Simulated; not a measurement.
WS₂ (3R-MoS2 type), relaxed with r2SCAN+rVV10. Space group R3m (No. 160), trigonal; a = 3.172 Å, c = 18.712 Å in the conventional setting, 18.11 Å³ an atom. Around W lie 6 S at 2.41 Å; around S lie 3 W at 2.41 Å.

```cif
data_structure
_symmetry_space_group_name_H-M 'R3m:H'
_symmetry_Int_Tables_number 160
_cell_length_a 3.1718
_cell_length_b 3.1718
_cell_length_c 18.7124
_cell_angle_alpha 90.000
_cell_angle_beta 90.000
_cell_angle_gamma 120.000
_cell_volume 163.03
loop_
_atom_site_label
_atom_site_type_symbol
_atom_site_symmetry_multiplicity
_atom_site_Wyckoff_symbol
_atom_site_fract_x
_atom_site_fract_y
_atom_site_fract_z
_atom_site_occupancy
W1 W 3 a 0.00000 0.00000 0.00001 1
S1 S 3 a 0.33333 0.66667 0.24987 1
S2 S 3 a 0.66667 0.33333 0.08345 1
```

4 runs of the program on this cell differ in the functional (and in the settings that go with it). Levels are in eV from each run's valence top; v1 is the last filled band, c1 the first empty one.

Run A, mean stress -1.2 GPa (compression positive):

| point | v4 | v3 | v2 | v1 | c1 | c2 |
| --- | --- | --- | --- | --- | --- | --- |
| Γ | -2.62 | -2.62 | -1.95 | -1.29 | 3.58 | 3.58 |
| T | -4.10 | -2.58 | -2.58 | 0.00 | 3.66 | 3.66 |
| H₂ | -5.31 | -4.61 | -3.52 | -0.72 | 2.33 | 4.05 |

Run B, mean stress -4.7 GPa (compression positive):

| point | v4 | v3 | v2 | v1 | c1 | c2 |
| --- | --- | --- | --- | --- | --- | --- |
| Γ | -2.31 | -2.31 | -1.54 | -1.20 | 2.19 | 2.19 |
| T | -3.55 | -2.28 | -2.28 | 0.00 | 2.27 | 2.27 |
| H₂ | -4.56 | -3.99 | -2.96 | -0.70 | 1.18 | 2.53 |

Run C, mean stress +1.2 GPa (compression positive):

| point | v4 | v3 | v2 | v1 | c1 | c2 |
| --- | --- | --- | --- | --- | --- | --- |
| Γ | -2.46 | -2.46 | -1.73 | -1.18 | 2.36 | 2.36 |
| T | -3.75 | -2.43 | -2.43 | 0.00 | 2.44 | 2.44 |
| H₂ | -4.83 | -4.21 | -3.18 | -0.73 | 1.30 | 2.79 |

Run D, mean stress -1.2 GPa (compression positive):

| point | v4 | v3 | v2 | v1 | c1 | c2 |
| --- | --- | --- | --- | --- | --- | --- |
| Γ | -2.58 | -2.58 | -1.91 | -1.24 | 2.90 | 2.90 |
| T | -4.03 | -2.55 | -2.55 | 0.00 | 2.98 | 2.98 |
| H₂ | -5.23 | -4.54 | -3.46 | -0.71 | 1.69 | 3.36 |

Task: Match the runs to LDA, r2SCAN, HSE06, PBE0.

Result: A is PBE0, B is LDA, C is r2SCAN, D is HSE06. In order of the gap: LDA 0.99, r2SCAN 1.18, HSE06 1.60, PBE0 2.26 eV.

Calculated for a static, non-magnetic cell.

No spin-orbit coupling is included; it can move band edges with weight on the heavy atoms by tenths of an eV.

The program warns that its thresholds are loose for a hybrid's stress.

Run times: 7 timed runs behind this (inputs of 3 atoms) needed 15 s to 5 min of wall time each (median 64 s), on 2 threads of Arm Neoverse N1. For example: LDA single point, 15 s; PBE band structure, 15 s; r2SCAN single point, 26 s; r2SCAN+rVV10 relaxation, 2.5 min; HSE06 single point, 4.8 min; PBE0 single point, 5 min. Launch command: `dft run input.yaml --threads 2 --pin off --max-ram 2211MiB --backend cpu --events-out ev --progress --plain --runs-dir out`. This isn't a like-for-like benchmark. The hosts were shared, so the times are rough. The program was a development build.
